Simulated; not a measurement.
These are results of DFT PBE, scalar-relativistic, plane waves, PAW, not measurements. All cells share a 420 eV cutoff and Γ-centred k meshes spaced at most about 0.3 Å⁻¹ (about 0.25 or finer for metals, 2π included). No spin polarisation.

All energies are static (0 K, no zero-point motion).

**Question.** Order these relaxed structures of RuRh2 by energy, lowest first, with the energy over the lowest of them.
A. Space group I4/mmm (No. 139), tetragonal, a = 3.787 Å, c = 6.931 Å. Around Ru lie 8 Rh at 2.57 Å; Rh is surrounded by 4 Ru at 2.57 Å and 4 Rh at 2.68 Å.
B. Space group P6/mmm (No. 191), hexagonal, a = 4.319 Å, c = 2.647 Å. Around Ru lie 2 Ru at 2.65 Å and 12 Rh at 2.82 Å; Rh has 3 Rh at 2.49 Å, 2 Rh at 2.65 Å and 6 Ru at 2.82 Å.

**Answer.** B (0 meV/atom), A (369 meV/atom). Counting all near atoms (those within 1.25 times the shortest distance at each site): B has Ru 14, Rh 11; A has Ru 8, Rh 8. Both come from invented guesses. Shaken at random and relaxed again, B came back. Even the lowest of the cells shown lies +0.24 eV/atom against the elements.

Cells without such a test can be saddle points. Some structure types and database cells were kept out of the candidates from the start, so a known form may be missing.
